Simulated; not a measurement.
**Formation energy of rocksalt-structured LaTe**

Computed with an electronic-structure code (plane waves, PAW, 420 eV cutoff): PBE, scalar-relativistic, no spin polarisation, 10×10×10 k-mesh, Gaussian smearing of 0.05 eV. The datasets are the program's generated set soft_2.

The start was a prototype's sites filled with these elements; the Crystallography Open Database holds the compound in this structure.

The structure is cubic, space group Fm-3m (No. 225). The conventional cell has a = 6.487 Å, b = 6.487 Å, c = 6.487 Å, α = 90.00°, β = 90.00°, γ = 90.00°. Around La (site symmetry m-3m) lie 6 Te at 3.24 Å. Te (site symmetry m-3m) has 6 La at 3.24 Å as nearest neighbours. (Neighbours are counted to 15 % beyond the shortest distance.)

The elements were computed in their standard states with the same datasets, cutoff and functional. Total energies depend on the potentials used, so only differences within one code and one set of settings carry meaning.

Energy of the relaxed cell (2 atoms, smearing extrapolated to zero): -13233.230 eV. Elements, in eV/atom: La -6250.096, Te -6979.958.

Problem. What is the formation energy?

Solution. [-13233.230 − (1 × -6250.096 + 1 × -6979.958)] / 2 = -1.59 eV/atom, or -153 kJ per mole of atoms.

The value is for 0 K, without zero-point energy. A negative value shows stability against the elements alone, not against other compounds or structures.

The calculation's cell holds 27 valence electrons, an odd number. Without magnetic order each band takes two, so one stays part-filled and the crystal must be a metal. (Only strong correlation, outside this picture, could make a Mott insulator of it.) A formal count (La³⁺, Te²⁻) leaves 1 electron a formula unit beyond the anions' closed shells. It goes into the bands above the anion p states, which fits the metal found.

Spin–orbit coupling, which matters for such heavy elements, is left out. Spin polarisation wasn't tried.

Timing: a run of the PBE single point behind this (2 atoms in its input) took 20 s of wall time on 2 threads of Arm Neoverse N1, with a peak memory of 0.41 GiB. Command: `dft run input.yaml --threads 2 --pin off --max-ram 3072MiB --backend cpu --events-out ev --progress --plain --runs-dir out`. The host was shared, so the time is rough. The program was a development build.
